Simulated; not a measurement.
**RuS3: from a trial structure to a relaxed crystal**

Level of theory: DFT PBE, scalar-relativistic, plane waves, PAW. Cutoff 420 eV, Γ-centred k mesh, Gaussian smearing, no spin polarisation in the final step.

The start puts RuS3 on the Na3As structure type (P6_3/mmc, No. 194), with Ru in place of As, S in place of Na, at a guessed volume.

```yaml
crystal:
  lattice:
    - [4.88270, 0.00000, 0.00000]
    - [-2.44135, 4.22854, 0.00000]
    - [0.00000, 0.00000, 8.53020]
  atoms:
    - { symbol: Ru, position: [0.33333, 0.66667, 0.25000] }
    - { symbol: Ru, position: [0.66667, 0.33333, 0.75000] }
    - { symbol: S, position: [0.00000, 0.00000, 0.25000] }
    - { symbol: S, position: [0.00000, 0.00000, 0.75000] }
    - { symbol: S, position: [0.33333, 0.66667, 0.58330] }
    - { symbol: S, position: [0.66667, 0.33333, 0.08330] }
    - { symbol: S, position: [0.33333, 0.66667, 0.91670] }
    - { symbol: S, position: [0.66667, 0.33333, 0.41670] }
```

Cell and atoms relax at zero pressure; the relaxation can't lower the symmetry of the start. After a coarse first stage the cell is made exact in the group found at 0.06 Å.

Formation energies are uncorrected and refer to the elements' standard structures at the same level.

Question: What does it relax into?

Answer: It keeps P6_3/mmc (No. 194). The result has the Na3As structure. Conventional cell: a = 4.437 Å, c = 7.382 Å. Ru is coordinated by 2 S at 2.35 Å, 3 S at 2.56 Å and 6 S at 2.89 Å; S on Wyckoff site b (2 atoms of the primitive cell) is coordinated by 3 Ru at 2.56 Å and 6 S at 2.89 Å; around S on Wyckoff site f (4 atoms of the primitive cell) lie 1 Ru at 2.35 Å, 7 S at 2.68–2.89 Å and 3 Ru at 2.89 Å.

```cif
data_structure
_symmetry_space_group_name_H-M 'P6_3/mmc'
_symmetry_Int_Tables_number 194
_cell_length_a 4.4369
_cell_length_b 4.4369
_cell_length_c 7.3822
_cell_angle_alpha 90.000
_cell_angle_beta 90.000
_cell_angle_gamma 120.000
_cell_volume 125.85
loop_
_atom_site_label
_atom_site_type_symbol
_atom_site_symmetry_multiplicity
_atom_site_Wyckoff_symbol
_atom_site_fract_x
_atom_site_fract_y
_atom_site_fract_z
_atom_site_occupancy
Ru1 Ru 2 c 0.33333 0.66667 0.25000 1
S1 S 2 b 0.00000 0.00000 0.25000 1
S2 S 4 f 0.33333 0.66667 0.56824 1
```

Question: What are its volume, energy, density and gap?

Answer: The volume per atom is 15.73 Å³ and the density is 5.21 g/cm³. The energy over the elements is 0.61 eV/atom. The gap on the 9×9×6 mesh is 0 eV (a metal).

The final run used a 9×9×6 mesh on its 8-atom cell and 0.10 eV smearing. The k mesh leaves about 4 meV/atom of noise in metals. Symmetry constrained the relaxation, so the result can be a saddle point. The steps took of the order of 4 core-minutes in all.

Hardware for the timed run behind this: 10 threads of Intel Xeon Platinum 8259CL (Skylake/Cascade Lake). The host was shared, and the program was a development build.
